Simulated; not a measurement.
Computed with DFT PBE, scalar-relativistic, plane waves, PAW. Cutoff 420 eV, Γ-centred meshes of about 0.25 Å⁻¹ or finer for metals and 0.3 Å⁻¹ for insulators (2π included), Gaussian smearing. No spin polarisation.

These are static total energies at zero pressure.

Two forms of Be3Se2O were relaxed alike.

A.

```
Be Se O
1.0
     5.77369    0.00000    0.00000
    -2.88684    5.00016    0.00000
     0.00000    0.00000    5.40139
Be Se O
3 2 1
Cartesian
  4.2228 0.0000 0.0000
  -2.1114 3.6570 0.0000
  0.7755 1.3431 0.0000
  0.0000 3.3334 0.0000
  2.8868 1.6667 0.0000
  0.0000 0.0000 0.0000
```

B.

```
Be Se O
1.0
    -1.69935    1.69935    6.92355
     1.69935   -1.69935    6.92355
     1.69935    1.69935   -6.92355
Be Se O
3 2 1
Cartesian
  1.6994 0.0000 3.4618
  0.0000 1.6994 0.7222
  0.0000 1.6994 6.2014
  0.0000 0.0000 4.8107
  0.0000 0.0000 9.0364
  0.0000 0.0000 0.0000
```

Problem. Which would you expect to be lower, and how large is the difference?

Solution. A is lower, by 88 meV/atom. A has space group P-62m (No. 189), 26.0 Å³/atom and a gap of 2.88 eV on its mesh; B has Se and O ordered on zinc blende sites, space group I-4m2 (No. 119), 13.3 Å³/atom and a gap of 2.04 eV. Counting O or Se atoms around Be (for each partner element, those within 1.25 times its shortest distance or 1.15 times the sum of covalent radii, where it is the nearest in units of that sum or under 1.3), A has Be 3 and B has Be 4. In A, Be is surrounded by 1 O at 1.55 Å and 2 Se at 2.14 Å; Se has 3 Be at 2.14 Å; O is surrounded by 3 Be at 1.55 Å. In B, Be on a site of symmetry -4m2 is surrounded by 4 Se at 2.17 Å; Se has 4 Be at 2.17–2.20 Å; O has 4 Be at 1.85 Å; 1 more site not described. Both come from trial cells of a structure search, whose lowest cell (Cmc2_1, 13.2 Å³/atom) lies 42 meV/atom below the lower of the two.

Weakly bound directions are ill-defined at this level, which has no dispersion term (P-62m), and this can change margins and order among such cells. Kohn–Sham gaps at this level usually fall short of measured ones. Cells relaxed within their symmetry can be saddle points. Some types were kept out of the candidates beforehand, so the set may lack a known form.

Time and hardware: 3 of the runs behind this (PBE cell relaxation; inputs of 6 to 12 atoms) took 26 s to 3 min of wall time each, on one thread of Arm Neoverse V2. Launch command: `dft run input.yaml --threads 1 --pin off --max-ram 2560MiB --backend cpu --events-out ev --progress --plain --runs-dir out`. The hosts were shared with other jobs. The program was a development build.
